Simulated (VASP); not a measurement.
Crystal: GePd.

```xyz
2
Lattice="2.8560 0.0000 0.0000 -1.4280 2.4734 0.0000 0.0000 0.0000 4.6609" Properties=species:S:1:pos:R:3 pbc="T T T"
Ge    0.0000    0.0000    2.3305
Pd    0.0000    0.0000    0.0000
```

The cell was built by a generator and needn't be a form met in nature.

```yaml
Program: VASP 6.6.1
Task: relaxation of cell and atoms
Functional: PBE
Potentials_or_basis: VASP PAW PBE potentials, release 64 (Ge_d, Pd)
Cutoff: 520 eV
k_mesh: 8 × 8 × 5
Occupations: gaussian, width 0.15 eV
Spin: no spin polarisation
```

At the start: pressure 12.2 GPa; volume 16.46 Å³/atom.

Problem. Where does the relaxation end?

Solution. Over 5 steps the energy falls by 64.8 meV/atom and the volume is 17.70 Å³/atom (+7.5 %); space group P6/mmm (No. 191, to 0.05 Å).

Step by step:
```
step  energy change (eV)  largest force (eV/Å)  pressure (GPa)  volume (Å³)
   1              0.0000                0.0000           12.22        32.92
   2              0.0328                0.0000           -9.40        39.17
   3             -0.1295                0.0000           -1.50        35.56
   4             -0.1295                0.0000            0.48        35.32
   5             -0.1297                0.0000            0.03        35.39
```

Final structure:
```
Ge Pd
1.0
     2.88851    0.00000    0.00000
    -1.44426    2.50153    0.00000
     0.00000    0.00000    4.89789
Ge Pd
1 1
Cartesian
  0.0000 0.0000 2.4489
  0.0000 0.0000 0.0000
```

Timing: the PBE cell relaxation behind this (2 atoms in its input) took 14 s on 2 MPI ranks of Intel Xeon Platinum 8488C (Sapphire Rapids). Launch command: `mpirun -np 2 vasp_std > vasp.out`. The host was shared with other jobs.
